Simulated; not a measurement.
Input

```yaml
crystal:
  lattice:
    - [1.4082316023, -4.022006801, -0.0423080821]
    - [1.4082316023, 4.022006801, -0.0423080821]
    - [-0.2214604146, 0.0, 3.4344969052]
  atoms:
    - { symbol: Ga, position: [0.866062342, 0.133937658, 0.25] }
    - { symbol: Ga, position: [0.133937658, 0.866062342, 0.75] }
hamiltonian:
  xc: lda
  pseudopotentials:
    kind: paw
    paw:
      Ga: "pseudopotentials/Ga.paw"
basis:
  ecutwfc: 420
  fft_grid_basis: typed
kpoints:
  mp_grid: { grid: [14, 14, 11], shift: [0, 0, 0] }
magnetization:
  spin_polarized: false
scf:
  occupations: { method: fermi_dirac, width: 0.1 }
  lower_state_search: "off"
output:
  stress: true
```

Terminal output

```
Warning: the record states the generating functional pbe (its physics header spells it `PBE`), which answers neither for hamiltonian.xc's functional nor for the lda family's — results may be inconsistent (PPs are generated against a specific XC)
Engine: dft, x86_64-unknown-linux-gnu
Pseudopotentials: kind: paw
Pseudopotential: Ga, paw, valence charge 13, recommended cutoff 420 eV (normal) 
Functional definition: SPW92
  exchange = slater_x
  correlation = pw_c
Crystal: 2 atoms, lattice volume = 38.830 Å³
Basis set: ecut = 420 eV, 759 PW (Γ)
Bands: 17, of which v1, the nominal top of the filled ones, is band 13 counted from 1 (12 counted from 0)
Symmetry: 4 space group operations
Space group: C2/c (ITA 15), of the structure as read, at distance tolerance 3.4e-5 Å
k-points: 582 of 2156
Non-local potential: Ga, projectors of the file, l = 0: 2, l = 1: 2, l = 2: 3, l = 3: 1
PAW form: soft (Blöchl's): semilocal exchange-correlation on the pseudo side does not see the compensation charge
PAW frozen core: Ga, regenerated for the run's functional, and the local potential with it (the file was generated under x = pbe(κ = 0.804, μ = 0.2195149727645171), c = pbe(β = 0.06672455060314922))
PAW one-centre angular grid: Ga, 590 points (default); XC on 64 Gauss nodes
Initial density: superposition of atomic densities (neutral atoms: chi_scale 0, normalization atom), corrected by the library's trained network
Initial wavefunctions: pseudopotential atomic-orbital guess
Functional: x = slater, c = lda
SCF iter   1: F=—  HF=-7413.840801 eV  |F-HF|=—  |Δ(HF+E_count)|=         —  Δρ=5.93e-3  dr2=4.99e-3  ethr=1.77e-3  ⟨swp⟩=5.1  Hψ=45267  notcnv=0
SCF iter   2: F=—  HF=-7413.838929 eV  |F-HF|=—  |Δ(HF+E_count)|=   1.87e-3  Δρ=2.95e-3  dr2=1.72e-3  ethr=1.92e-5  ⟨swp⟩=2.9  Hψ=21067  notcnv=0
SCF iter   3: F=—  HF=-7413.838602 eV  |F-HF|=—  |Δ(HF+E_count)|=   3.27e-4  Δρ=1.19e-3  dr2=2.70e-4  ethr=6.63e-6  ⟨swp⟩=2.0  Hψ=17473  notcnv=0
SCF iter   4: F=—  HF=-7413.838478 eV  |F-HF|=—  |Δ(HF+E_count)|=   1.24e-4  Δρ=2.98e-4  dr2=2.99e-5  ethr=1.04e-6  ⟨swp⟩=2.0  Hψ=15707  notcnv=0
SCF iter   5: F=—  HF=-7413.838470 eV  |F-HF|=—  |Δ(HF+E_count)|=   7.33e-6  Δρ=1.30e-4  dr2=2.51e-6  ethr=1.15e-7  ⟨swp⟩=2.0  Hψ=17472  notcnv=0
SCF iter   6: F=—  HF=-7413.838470 eV  |F-HF|=—  |Δ(HF+E_count)|=   6.60e-7  Δρ=3.42e-5  dr2=2.50e-7  ethr=9.66e-9  ⟨swp⟩=2.0  Hψ=15715  notcnv=0
SCF iter   7: F=-7413.838470 eV  HF=-7413.838470 eV  |F-HF|=1.90e-8  |Δ(HF+E_count)|=   7.66e-8  Δρ=7.35e-6  dr2=1.72e-8  ethr=3.85e-10  ⟨swp⟩=4.0  Hψ=34644  notcnv=0
SCF 1 converged in 7 iterations: F = -7413.838470 eV  dr2 = 1.72e-8
SCF converged after 7 iterations
Free energy (F): -7413.838470 eV
Harris-Foulkes:  -7413.838470 eV  (|F-HF|=1.90e-8)
Internal energy: -7413.813092 eV  (E = F + TS)
E sigma→0 (E₀):  -7413.825781 eV
Entropy (-TS):   -0.025378 eV (-12.689 meV/atom)
Fermi energy:    8.878628 eV
--- Per-component energies (eV) ---
  E_band       = -92.952056
  E_kinetic    = 230.125476
  E_local      = -3662.891570  (includes V_loc(G=0)·N_el)
  E_nonlocal   = 847.978742
  E_hartree    = 1712.902389
  E_xc         = -138.065858
  E_vxc        = -117.405996  (∫ρ·V_xc dr)
  E_paw        = -3819.020255  (= ΣΔE_a)
  E_vpaw       = -816.570033  (= ΣTr[D̂ρ^β])
  E_aug_tail   = -0.000242  (compensation charges beyond the density's cutoff)
  E_ewald      = -2588.298734
  E_core_change = 3.456960  (= ΣΔE_core)
  E_smearing   = -0.025378  (= −TS)
  E_closure    = -0.000000  (closes the sum)
  Σ components = -7413.838470   (vs F -7413.838470, Δ=0.00e0)
--- Stress (GPa, compression-positive) ---
       -5.425777       0.000000       0.178232
        0.000000      -5.604903      -0.000000
        0.178232      -0.000000      -5.715228
  P = ⅓ Tr σ = -5.5820 GPa (-55.820 kbar)
```

Time and hardware: the run behind this (2 atoms in its input) needed 7.1 s of wall time on 2 threads (processor not recorded). The program was a development build.
